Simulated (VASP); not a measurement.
# BaZrO3 (P1) in VASP: single point with r2SCAN

Aim: the single point of BaZrO3 with r2SCAN.

Program: VASP 6.6.1. These are calculated values, not measurements. Logs are shortened: lines on timing, memory, paths and dates and some standing lists are left out, and cuts for length are marked.

## (1) The crystal as given

The typed cell holds 5 atoms: a = 4.107 Å, b = 4.197 Å, c = 4.140 Å, α = 89.61°, β = 90.42°, γ = 89.86°.

The cell was built by a generator and needn't be a form met in nature.

## (2) Single point, r2SCAN

Contents of POSCAR:

```
BaZrO3
1.0
    4.1066783300      0.0051547700     -0.0152283100
    0.0051547700      4.1967318200      0.0140354000
   -0.0152283100      0.0140354000      4.1401981800
O Ba Zr
3 1 1
Direct
    0.0246620000      0.5220760000      0.4817350000
    0.4861510000      0.0005490000      0.5126900000
    0.4875820000      0.4774410000      0.9881430000
    0.9930780000      0.0197060000      0.0131400000
    0.5271100000      0.5124800000      0.4781430000
```

Contents of INCAR.step1:

```
SYSTEM = BaZrO3
PREC     = Accurate       ! precision mode
ENCUT    = 520            ! plane-wave cutoff, eV
ISMEAR   = -1             ! smearing method
SIGMA    = 0.1            ! smearing width, eV
LREAL    = .FALSE.        ! projectors in reciprocal space
LASPH    = .TRUE.         ! aspherical terms in the spheres
NELM     = 100            ! most SCF steps
NBANDS   = 28             ! bands
GGA      = PE             ! functional
ALGO     = Normal         ! electronic algorithm
EDIFF    = 1E-4           ! SCF threshold, eV
LWAVE    = .TRUE.         ! write WAVECAR
LCHARG   = .FALSE.        ! write CHGCAR
```

Contents of INCAR.step2:

```
SYSTEM = BaZrO3
PREC     = Accurate       ! precision mode
ENCUT    = 520            ! plane-wave cutoff, eV
EDIFF    = 1E-6           ! SCF threshold, eV
ISMEAR   = -1             ! smearing method
SIGMA    = 0.1            ! smearing width, eV
LREAL    = .FALSE.        ! projectors in reciprocal space
LASPH    = .TRUE.         ! aspherical terms in the spheres
NELM     = 100            ! most SCF steps
ALGO     = Normal         ! electronic algorithm
ISIF     = 2              ! what is computed and relaxed
LWAVE    = .FALSE.        ! write WAVECAR
LCHARG   = .FALSE.        ! write CHGCAR
METAGGA  = R2SCAN         ! meta-GGA
LMIXTAU  = .TRUE.       
NBANDS   = 28             ! bands
ISTART   = 1
```

Contents of KPOINTS:

```
Automatic mesh
0
Gamma
  5 4 4
  0 0 0.5
```

Potentials or basis: VASP PAW PBE potentials, release 64 (O, Ba_sv, Zr_sv).

The run is started by

```sh
$ cat potpaw_PBE.64/O/POTCAR potpaw_PBE.64/Ba_sv/POTCAR potpaw_PBE.64/Zr_sv/POTCAR > POTCAR
$ cp INCAR.step1 INCAR
$ mpirun -np 1 vasp_std > vasp.out
$ cp INCAR.step2 INCAR
$ mpirun -np 1 vasp_std > vasp.out
```

OUTCAR:

```text
SYSTEM = BaZrO3
   PREC = Accurate
   ENCUT = 520
   EDIFF = 1E-6
   ISMEAR = -1
   LREAL = .FALSE.
   LASPH = .TRUE.
   NELM = 100
   ISIF = 2
   METAGGA = R2SCAN
   ISTART = 1

 ion  position               nearest neighbor table
   1  0.025  0.522  0.482-   5 2.04   5 2.06   4 2.84   4 2.88   4 3.04   4 3.05
   2  0.486  0.001  0.513-   5 2.06   5 2.16   4 2.88   4 2.91   4 2.93   4 2.95
   3  0.488  0.477  0.988-   5 2.04   5 2.12   4 2.80   4 2.83   4 3.05   4 3.09
   4  0.993  0.020  0.013-   3 2.80   3 2.83   1 2.84   1 2.88   2 2.88   2 2.91   2 2.93   2 2.95
                             1 3.04   1 3.05   3 3.05   3 3.09   5 3.43   5 3.45   5 3.56   5 3.58
   5  0.527  0.512  0.478-   3 2.04   1 2.04   2 2.06   1 2.06   3 2.12   2 2.16   4 3.43   4 3.45
                             4 3.56   4 3.58   4 3.59   4 3.62   4 3.75   4 3.79

  LATTYP: Found a triclinic cell.
 ALAT       =     5.8099662613
 B/A-ratio  =     0.7068388378
 C/A-ratio  =     0.7223378358
 COS(alpha) =     0.0024710622
 COS(beta)  =     0.0065423418
 COS(gamma) =     0.7015783828

  Lattice vectors:

 A1 = (   4.0914500200,   0.0191901700,   4.1249698700)
 A2 = (   4.1066783300,   0.0051547700,  -0.0152283100)
 A3 = (   0.0051547700,   4.1967318200,   0.0140354000)

Analysis of symmetry for initial positions (statically):
=====================================================================
 Subroutine PRICEL returns:
 Original cell was already a primitive cell.

 Routine SETGRP: Setting up the symmetry group for a
 triclinic supercell.

 Subroutine GETGRP returns: Found  1 space group operations
 (whereof  1 operations were pure point group operations)
 out of a pool of  2 trial point group operations.

The static configuration has the point symmetry C_1 .

Analysis of symmetry for dynamics (positions and initial velocities):
=====================================================================
 Subroutine PRICEL returns:
 Original cell was already a primitive cell.

 Routine SETGRP: Setting up the symmetry group for a
 triclinic supercell.

 Subroutine GETGRP returns: Found  1 space group operations
 (whereof  1 operations were pure point group operations)
 out of a pool of  2 trial point group operations.

The dynamic configuration has the point symmetry C_1 .

 Subroutine INISYM returns: Found  1 space group operations
 (whereof  1 operations are pure point group operations),
 and found     1 'primitive' translations

----------------------------------------------------------------------------------------

                                     Primitive cell

  volume of cell :      71.3529

  direct lattice vectors                    reciprocal lattice vectors
     4.106678330  0.005154770 -0.015228310     0.243509506 -0.000302097  0.000896691
     0.005154770  4.196731820  0.014035400    -0.000302097  0.238283730 -0.000808900
    -0.015228310  0.014035400  4.140198180     0.000896691 -0.000808900  0.241540372

  length of vectors
     4.106709800  4.196758455  4.140249976     0.243511345  0.238285294  0.241543391

  position of ions in fractional coordinates (direct lattice)
     0.024662000  0.522076000  0.481735000
     0.486151000  0.000549000  0.512690000
     0.487582000  0.477441000  0.988143000
     0.993078000  0.019706000  0.013140000
     0.527110000  0.512480000  0.478143000

  ion indices of the primitive-cell ions
   primitive index   ion index
                 1           1
                 2           2
                 3           3
                 4           4
                 5           5

----------------------------------------------------------------------------------------

 KPOINTS: Automatic mesh

Automatic generation of k-mesh.
 Grid dimensions read from file:
 generate k-points for:    5    4    4

 Generating k-lattice:

  Cartesian coordinates                     Fractional coordinates (reciprocal lattice)
     0.048701901 -0.000060419  0.000179338     0.200000000  0.000000000  0.000000000
    -0.000075524  0.059570932 -0.000202225     0.000000000  0.250000000  0.000000000
     0.000224173 -0.000202225  0.060385093     0.000000000  0.000000000  0.250000000

  Length of vectors
     0.048702269  0.059571324  0.060385848

  Shift w.r.t. Gamma in fractional coordinates (k-lattice)
     0.000000000  0.000000000  0.500000000

 Subroutine IBZKPT returns following result:
 ===========================================

 Found     40 irreducible k-points:

 Following reciprocal coordinates:
            Coordinates               Weight
  0.000000  0.000000  0.125000      2.000000
  0.200000  0.000000  0.125000      2.000000
  0.400000  0.000000  0.125000      2.000000
 -0.400000 -0.000000  0.125000      2.000000
 -0.200000  0.000000  0.125000      2.000000
 -0.000000  0.250000  0.125000      2.000000
[... 16 lines left out ...]
  0.400000  0.000000  0.375000      2.000000
 -0.400000  0.000000  0.375000      2.000000
 [... further k-points ...]
   k-points           NKPTS =     40   k-points in BZ     NKDIM =     40   number of bands    NBANDS=     28
   number of dos      NEDOS =    301   number of ions     NIONS =      5
   total plane-waves  NPLWV =  32768
   dimension x,y,z NGX =    32 NGY =   32 NGZ =   32
   dimension x,y,z NGXF=    64 NGYF=   64 NGZF=   64
   ions per type =               3   1   1
   NGX,Y,Z   is equivalent  to a cutoff of  12.95, 12.68, 12.85 a.u.
   NGXF,Y,Z  is equivalent  to a cutoff of  25.91, 25.35, 25.70 a.u.
 SYSTEM =  BaZrO3
   PREC   = accura    normal or accurate (medium, high low for compatibility)
   ISTART =      1    job   : 0-new  1-cont  2-samecut
   ICHARG =      0    charge: 1-file 2-atom 10-const
   ISPIN  =      1    spin polarized calculation?
   LNONCOLLINEAR =      F non collinear calculations
   LSORBIT =      F    spin-orbit coupling
   LASPH  =      T    aspherical Exc in radial PAW
   ENCUT  =  520.0 eV  38.22 Ry    6.18 a.u.   7.64  7.80  7.70*2*pi/ulx,y,z
   NELM   =    100;   NELMIN=  2; NELMDL=  0     # of ELM steps
   EDIFF  = 0.1E-05   stopping-criterion for ELM
   LREAL  =      F    real-space projection
   EDIFFG = 0.1E-04   stopping-criterion for IOM
   NSW    =      0    number of steps for IOM
   IBRION =     -1    ionic relax: 0-MD 1-quasi-New 2-CG
   NFREE  =      0    steps in history (QN), initial steepest desc. (CG)
   ISIF   =      2    stress and relaxation
   ISYM   =      2    0-nonsym 1-usesym 2-fastsym
   POTIM  = 0.5000    time-step for ionic-motion
   TEBEG  =    0.0;   TEEND  =   0.0 temperature during run
   PSTRESS=    0.0 pullay stress
   NELECT =      40.0000    total number of electrons
   NUPDOWN=      -1.0000    fix difference up-down
   EMIN   =  10.00;   EMAX   =-10.00  energy-range for DOS
   EFERMI =   0.00;   METHOD = LEGACY
   ISMEAR =    -1;   SIGMA  =   0.10  broadening in eV -4-tet -1-fermi 0-gaus
   EFERMI_NEDOS =   21; number of points for ismear=-14 and -15
   IALGO  =     38    algorithm
   IMIX   =      4    mixing-type and parameters
     AMIX     =   0.40;   BMIX     =  1.00
     AMIX_MAG =   1.60;   BMIX_MAG =  1.00
  volume/ion in A,a.u.               =      14.27        96.30
  Fermi-wavevector in a.u.,A,eV,Ry     =   1.349867  2.550879 24.791734  1.822141
  Thomas-Fermi vector in A             =   2.477419
   LORBIT       =      0    0 simple, 1 ext, 2 COOP (PROOUT), +10 PAW based schemes
   METAGGA = R2SCAN    functional components
   LHFCALC =     F    Hartree Fock is set to
   AEXX    =    0.0000 exact exchange contribution
   IVDW    =     0    specifies the selected vdW correction
   LEPSILON=     F    determine dielectric tensor
   LRPA    =     F    only Hartree local field effects (RPA)
 non-spin polarized calculation
  energy-cutoff  :      520.00
  volume of cell :       71.35
 maximum number of plane-waves:      1936
   NGX = 15   NGY = 15   NGZ = 15

 number of electron      40.0000001 magnetization

 Free energy of the ion-electron system (eV)
  ---------------------------------------------------
  ext. energy  EPLUGINS =         0.00000000
  ---------------------------------------------------
  free energy    TOTEN  =       -84.75293823 eV

  energy without entropy =      -84.75293823  energy(sigma->0) =      -84.75293823

 E-fermi :   5.7355     XC(G=0): -11.5639

 val. band max:        3.6608156335   @ k =  -0.4000   0.5000   0.3750
 cond. band min:       7.6198929425   @ k =   0.0000   0.0000   0.1250
 fundamental gap:      3.9590773090
 Fermi energy:         5.7354688733

 k-point     1 :       0.0000    0.0000    0.1250
  band No.  band energies     occupation
      1     -44.6415      2.00000
      2     -22.2954      2.00000
      3     -22.1536      2.00000
      4     -22.1124      2.00000
      5     -22.0515      2.00000
      6     -13.7206      2.00000
[... 20 lines left out ...]
     27      12.0787      0.00000
     28      12.5879      0.00000

 k-point     2 :       0.2000    0.0000    0.1250
  band No.  band energies     occupation
      1     -44.6396      2.00000
      2     -22.3981      2.00000
      3     -22.2049      2.00000
      4     -22.1084      2.00000
      5     -22.0006      2.00000
      6     -13.5949      2.00000
[... 20 lines left out ...]
     27      12.3932      0.00000
     28      12.6484      0.00000

 k-point     3 :       0.4000    0.0000    0.1250
  band No.  band energies     occupation
      1     -44.6367      2.00000
      2     -22.6004      2.00000
      3     -22.1817      2.00000
      4     -22.1030      2.00000
      5     -21.9724      2.00000
      6     -13.7091      2.00000
[... 20 lines left out ...]
     27      12.1367      0.00000
     28      12.7900      0.00000

 k-point     4 :      -0.4000   -0.0000    0.1250
  band No.  band energies     occupation
      1     -44.6367      2.00000
      2     -22.6001      2.00000
      3     -22.1813      2.00000
      4     -22.1030      2.00000
      5     -21.9731      2.00000
      6     -13.7074      2.00000
[... 578 lines left out ...]
     27      12.5221      0.00000
     28      13.0378      0.00000

 k-point    23 :       0.4000    0.0000    0.3750
  band No.  band energies     occupation
      1     -44.6334      2.00000
      2     -22.5144      2.00000
      3     -22.4186      2.00000
      4     -22.0975      2.00000
      5     -22.0164      2.00000
      6     -13.4499      2.00000
[... 20 lines left out ...]
     27      13.1673      0.00000
     28      13.3333      0.00000

 k-point    24 :      -0.4000    0.0000    0.3750
  band No.  band energies     occupation
      1     -44.6334      2.00000
      2     -22.5150      2.00000
      3     -22.4171      2.00000
      4     -22.0976      2.00000
      5     -22.0173      2.00000
      6     -13.4472      2.00000
[... 20 lines left out ...]
     27      13.1662      0.00000
     28      13.3485      0.00000

 [... further k-points ...]

------------------------ aborting loop because EDIFF is reached ----------------------------------------

  FORCE on cell =-STRESS in cart. coord.  units (eV):
  Direction    XX          YY          ZZ          XY          YZ          ZX
  --------------------------------------------------------------------------------------
  -------------------------------------------------------------------------------------
  Total        5.0873026      2.4958872      3.5501108     -0.1647659     -0.1284087      0.1866649
  in kB      114.2317021     56.0433429     79.7151728     -3.6996998     -2.8833240      4.1914246
  external PRESSURE =      83.3300726 kB  Pullay stress =       0.0000000 kB

 VOLUME and BASIS-vectors are now :
 -----------------------------------------------------------------------------
  energy-cutoff  :      520.00
  volume of cell :       71.35
      direct lattice vectors                 reciprocal lattice vectors
     4.106678330  0.005154770 -0.015228310     0.243509506 -0.000302097  0.000896691
     0.005154770  4.196731820  0.014035400    -0.000302097  0.238283730 -0.000808900
    -0.015228310  0.014035400  4.140198180     0.000896691 -0.000808900  0.241540372

 POSITION                                       TOTAL-FORCE (eV/Angst)
 -----------------------------------------------------------------------------------
      0.09663      2.19790      2.00143        -1.165471     -0.208153      0.005244
      1.98866      0.01201      2.11524         0.633534      0.319199     -0.357074
      1.98976      2.02007      4.09038         0.583263      0.275295      0.096466
      4.07815      0.08800      0.03956         0.682320     -0.202459     -0.665422
      2.16003      2.16017      1.97877        -0.733646     -0.183883      0.920785
 -----------------------------------------------------------------------------------
    total drift:                               -0.000495     -0.002163     -0.001239

  FREE ENERGIE OF THE ION-ELECTRON SYSTEM (eV)
  ---------------------------------------------------
  free  energy   TOTEN  =       -84.7529382295 eV

  energy  without entropy=      -84.7529382280  energy(sigma->0) =      -84.75293823
```

Wall time 2.3 min (1 thread of Intel Xeon Platinum 8259CL at 2.50GHz (Skylake/Cascade Lake), shared host); peak memory 0.24 GiB.

Results:

- Free energy: -84.7529 eV
- Pressure: 8.3 GPa
- Largest force: 1.192 eV/Å
- Band gap on the k mesh: 3.96 eV, indirect (least direct gap 4.12 eV)

Forces in eV/Å, atoms in the order of the input:
```
O   -1.165 -0.208  0.005
O    0.634  0.319 -0.357
O    0.583  0.275  0.096
Ba   0.682 -0.202 -0.665
Zr  -0.734 -0.184  0.921
```

Stress tensor (GPa, compression positive):
```
11.42 -0.37  0.42
-0.37  5.60 -0.29
 0.42 -0.29  7.97
```

Caveat: the PAW data sets were made with another functional, which shifts forces and pressure a little; spin-orbit coupling is left out, which moves the levels of the heavy elements.
